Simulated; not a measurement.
RbLuS₂ under several functionals and dispersion corrections (calculated)

Starting cell:

```cif
data_structure
_symmetry_space_group_name_H-M 'R-3m:H'
_symmetry_Int_Tables_number 166
_cell_length_a 3.9868
_cell_length_b 3.9868
_cell_length_c 22.8862
_cell_angle_alpha 90.000
_cell_angle_beta 90.000
_cell_angle_gamma 120.000
_cell_volume 315.03
loop_
_atom_site_label
_atom_site_type_symbol
_atom_site_symmetry_multiplicity
_atom_site_Wyckoff_symbol
_atom_site_fract_x
_atom_site_fract_y
_atom_site_fract_z
_atom_site_occupancy
Rb1 Rb 3 b 0.66667 0.33333 0.83333 1
Lu1 Lu 3 a 0.00000 0.00000 0.00000 1
S1 S 6 c 0.33333 0.66667 0.93674 1
```

Plane waves and PAW, scalar-relativistic (no spin–orbit coupling), 8×8×8 k-mesh. No spin polarisation. In the setting of the table the starting cell (space group R-3m) has 7.968 × 7.968 × 7.968 Å, angles 29.0 / 29.0 / 29.0°. Each functional was followed to zero pressure with shape and atoms relaxed, then fitted over four more volumes within ±4 % of it.

**Question.** What cell, stiffness and gap does each give?

**Answer.** 
| functional | V0 (Å³/atom) | cell | B0 (GPa) | B′ from the pressures | gap on the mesh | cutoff (eV) |
| --- | --- | --- | --- | --- | --- | --- |
| LDA | 24.29 | 7.770 × 7.770 × 7.770 Å, angles 28.9 / 28.9 / 28.9° | 54 | 4.5 | 1.87 eV | 420 |
| r2SCAN + D4 | 25.89 | 7.953 × 7.953 × 7.953 Å, angles 28.9 / 28.9 / 28.9° | 50 | 4.4 | 2.65 eV | 500 |
| revPBE + D4 | 26.14 | 8.014 × 8.014 × 8.014 Å, angles 28.6 / 28.6 / 28.6° | 44 | 4.4 | 2.38 eV | 420 |
| r2SCAN | 26.13 | 7.978 × 7.978 × 7.978 Å, angles 28.9 / 28.9 / 28.9° | 49 | 4.4 | 2.67 eV | 500 |
| r2SCAN + D3(BJ)-ATM | 25.77 | 7.942 × 7.942 × 7.942 Å, angles 28.8 / 28.8 / 28.8° | 51 | 4.4 | 2.63 eV | 500 |

The volumes span 7.6 %, from LDA to revPBE + D4, and the stiffness falls as the cell grows. Adding D4 to r2SCAN pulls the cell in by 0.9 %.

Caveats: gaps at these levels are rough, and mostly too small; the cell was built on a prototype listed for this compound, which may not be its ambient form.

Points behind the fit for r2SCAN + D4:

| V (Å³/atom) | E − Emin (meV/atom) | P (GPa) |
| --- | --- | --- |
| 24.861 | 6.84 | 2.21 |
| 25.379 | 1.62 | 1.04 |
| 25.897 | 0.00 | -0.02 |
| 26.415 | 1.61 | -0.96 |
| 26.933 | 6.11 | -1.81 |

Timing: 30 of the runs behind this (inputs of 4 atoms) needed 11 to 57 s of wall time each (median 49 s), on 4 threads of Arm Neoverse N1. Among them: LDA fixed-volume relaxation (6 runs), 11 to 23 s each; r2SCAN fixed-volume relaxation (6 runs), 51 to 57 s each. Launch command: `dft run input.yaml --threads 4 --pin off --max-ram 6144MiB --backend cpu --events-out ev --progress --plain --runs-dir out`. Each time covers all that its run computed. The hosts were shared, and the program was a development build.
